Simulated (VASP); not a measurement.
Crystal: Hf2O3.

```
Hf O
1.0
     5.18394    0.02410    0.05119
     0.02200    5.01999    0.00172
     0.05094    0.00225    5.03088
Hf O
4 6
Direct
  0.01870 0.99987 0.00572
  0.98037 0.50297 0.50466
  0.47404 0.98825 0.49451
  0.50649 0.48615 0.00233
  0.29211 0.26167 0.74120
  0.28230 0.72546 0.25814
  0.67711 0.26649 0.29355
  0.80342 0.24915 0.78921
  0.79304 0.74962 0.22234
  0.67119 0.72583 0.71683
```

The cell was built by a generator and needn't be a form met in nature.

| Property | Result |
| --- | --- |
| Program | VASP 6.6.1 |
| Task | relaxation of cell and atoms |
| Functional | PBE |
| Potentials or basis | VASP PAW PBE potentials, release 64 (Hf_pv, O) |
| Cutoff | 600 eV |
| k mesh | 4 × 4 × 4 |
| Occupations | gaussian, width 0.05 eV |
| Spin | no spin polarisation |

At the start: pressure -0.1 GPa; volume 13.09 Å³/atom.

Problem. Where does the relaxation end?

Solution. Over 42 steps the energy falls by 6.5 meV/atom and the volume is 12.90 Å³/atom (-1.5 %); space group Cm (No. 8, to 0.05 Å).

The path:
```
step  energy change (eV)  largest force (eV/Å)  pressure (GPa)  volume (Å³)
   1              0.0000                0.1481           -0.10       130.90
   3             -0.0051                0.2330            0.28       130.50
   5             -0.0099                0.1271           -0.20       130.66
   7             -0.0104                0.1316           -0.40       130.73
   9             -0.0143                0.1970            0.42       130.12
  11             -0.0221                0.1726            0.08       130.06
  13             -0.0274                0.2945           -0.31       129.93
  15             -0.0364                0.3326           -0.01       129.48
  17             -0.0502                0.1848            0.19       129.37
  19             -0.0540                0.1416           -0.08       129.46
  21             -0.0571                0.1048           -0.13       129.36
  23             -0.0599                0.0815            0.21       129.10
  25             -0.0620                0.0799           -0.24       129.32
  27             -0.0630                0.0627            0.03       129.10
  29             -0.0633                0.0525            0.03       129.08
  31             -0.0637                0.0277           -0.04       129.11
  33             -0.0641                0.0252            0.03       129.06
  35             -0.0642                0.0329           -0.03       129.06
  37             -0.0644                0.0302           -0.05       129.06
  39             -0.0645                0.0416            0.07       128.98
  41             -0.0647                0.0245            0.03       129.00
  42             -0.0648                0.0168            0.01       129.00
```

Final structure:
```yaml
crystal:
  lattice:
    - [5.09230, -0.00470, -0.00570]
    - [-0.00640, 5.03297, -0.00287]
    - [-0.00503, -0.00220, 5.03315]
  atoms:
    - { symbol: Hf, position: [0.03301, 0.99393, 0.00079] }
    - { symbol: Hf, position: [0.98563, 0.49518, 0.50273] }
    - { symbol: Hf, position: [0.49982, 0.99458, 0.50205] }
    - { symbol: Hf, position: [0.49979, 0.49510, 0.00203] }
    - { symbol: O, position: [0.27408, 0.27073, 0.72581] }
    - { symbol: O, position: [0.27392, 0.71810, 0.27830] }
    - { symbol: O, position: [0.68546, 0.29199, 0.29931] }
    - { symbol: O, position: [0.77822, 0.21413, 0.78678] }
    - { symbol: O, position: [0.77832, 0.77941, 0.22114] }
    - { symbol: O, position: [0.69054, 0.70230, 0.70957] }
```

The PBE cell relaxation behind this (10 atoms in its input) took 86 min of wall time on one MPI rank of Intel Xeon Platinum 8488C (Sapphire Rapids). Launch command: `mpirun -np 1 vasp_std > vasp.out`. The host was shared with other jobs.
